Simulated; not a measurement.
## Eu (bcc)

The computed numbers are results of r²SCAN, scalar-relativistic (collinear spin) in a plane-wave PAW code at 500 eV, Γ-centred 14×14×14 mesh, 0.05 eV Gaussian smearing; PAW files: the program's generated set soft_2.

```yaml
crystal:
  lattice:
    - [-2.22712, 2.22712, 2.22712]
    - [2.22712, -2.22712, 2.22712]
    - [2.22712, 2.22712, -2.22712]
  atoms:
    - { symbol: Eu, position: [0.00000, 0.00000, 0.00000] }
```

Magnetic state: ferromagnetic, site spin moments Eu 7.27 μB.

Path: Γ–H–N–Γ–P–H | P–N, with Γ = (0.000, 0.000, 0.000), H = (0.500, -0.500, 0.500), N = (0.000, 0.000, 0.500), P = (0.250, 0.250, 0.250) in reciprocal vectors of the calculation's cell.

Question: Is it a metal or an insulator, and if it has a gap, where are the band edges on this path?

Answer: A metal: bands cross the Fermi level.

Bands as a text map, energy in eV from the Fermi level (dashes), each leg drawn with the same width, + spin up, o spin down, # both:
```
  5.57 | ooo  ooo####oo#ooooo o oooooo +ooooooooooooo
  5.14 |oo   o+##ooo  ooo   oooo o o  #o   #   #ooooo
  4.71 |    o+o+#++++   #oooo ooo+ +o# oooo+oo#      
  4.29 | o+# o+  o   #++  o       ++++    # +++++++++
  3.86 | +o +o+ +o      ++ o   o++    ++++     +++   
  3.43 |#oo o+    o o ++++++###++         +       +++
  3.00 | #o# +   +oo +    +#o o+         o           
  2.57 |  +        o+     o+   o                     
  2.14 |+++o+     ++o   oo  +++ o                    
  1.71 |  ++       + oooo  ++ +  o      o+      ooooo
  1.29 |   +o      oo     +    +  oooooo    ooooo    
  0.86 |     o    o ++  ++      +  o ooo#     o      
  0.43 |    +oo oooo  +++        +       oo    oo++++
  0.00 |-------o----#+------------#+++++---o+++++#---
 -0.43 |++++#++++++++###++++++++++++++++++++++++++###
 -0.86 |++++++++++++++++#++++++++#+++++++++++++++++++
 -1.29 |   o +++++++              +      +++    +    
 -1.71 |            +++  o      o                ++++
 -2.14 |  o +          +  o                          
 -2.57 |                +  o   o +                   
 -3.00 |oo +             +  ooo                      
 -3.43 |                        +                    
 -3.86 |  +               +                          
 -4.29 |                   +   +                     
 -4.71 |++                  +++                      
 -5.14 |                                             
 -5.57 |                                             
 -6.00 |                                             
        Γ      H      N      Γ      P      HP       N
```

Without a U the 4f levels of Eu lie too near the Fermi level, so their share of the states there, and what hangs on it, is overstated. For elements this heavy, spin–orbit coupling would shift levels and gaps; it isn't included here. The run wasn't fully tested for a lower electronic state. Site moments are of spin, integrated over atomic spheres.

A run of the r2SCAN single point behind this took 55 s of wall time on 2 threads (processor not recorded). The program was a development build.
